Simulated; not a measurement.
# What a change of settings does to a run on CuO

The structure comes from a relaxation in the same program, started in the zincblende type, and has space group F-43m. Whether it is a known phase or the ground state wasn't checked.

First run: DFT, LDA, PAW with the program's default frozen-core files, scalar-relativistic.

Command: `dft run input.yaml --threads 1 --pin off --max-ram 2048MiB --backend cpu --events-out ev --progress --plain --runs-dir out` The run took 8 s on 1 thread of Arm Neoverse V2 (shared host), peak memory 0.37 GiB.

```yaml
crystal:
  lattice:
    - [0.0, 2.2618016073, 2.2618016073]
    - [2.2618016073, 0.0, 2.2618016073]
    - [2.2618016073, 2.2618016073, 0.0]
  atoms:
    - { symbol: Cu, position: [0.0, 0.0, 0.0] }
    - { symbol: O, position: [0.25, 0.25, 0.25] }
kpoints:
  mp_grid: { grid: [16, 16, 16] }
  band_path:
    path:
      - [0.0, 0.0, 0.0]
      - [-0.5, -0.5, 0.0]
      - [-0.375, -0.375, 0.25]
      - [-0.375, 0.0, 0.375]
      - [0.0, 0.0, 0.0]
      - [0.0, 0.0, 0.5]
      - [-0.5, -0.25, 0.25]
      - [-0.5, -0.5, 0.0]
    npoints: 5
scf:
  occupations: { method: fermi_dirac, width: 0.05 }
hamiltonian:
  xc: lda
  pseudopotentials: { kind: paw }
output:
  forces: true
  stress: true
  eigenvalues: true
  efg: { contact_densities: true }
```

Result: converged; pressure -12.90 GPa; 7 SCF iterations.

The input is then changed:

```diff
@@ -7,6 +7,7 @@
     - { symbol: Cu, position: [0.0, 0.0, 0.0] }
     - { symbol: O, position: [0.25, 0.25, 0.25] }
+  symmetry: { detect: false }
 kpoints:
-  mp_grid: { grid: [16, 16, 16] }
+  mp_grid: { grid: [8, 8, 8] }
   band_path:
     path:
@@ -22,4 +23,5 @@
 scf:
   occupations: { method: fermi_dirac, width: 0.05 }
+  convergence: { dr2_threshold: 1.0e-06 }
 hamiltonian:
   xc: lda
@@ -30,3 +32,7 @@
   eigenvalues: true
   efg: { contact_densities: true }
+  write_density: true
+  write_potential: true
+  elf: true
+  volumetric_format: npy
```

Question: Predict the outcome of the changed run.

Answer: It converged; pressure -12.98 GPa; 6 SCF iterations.
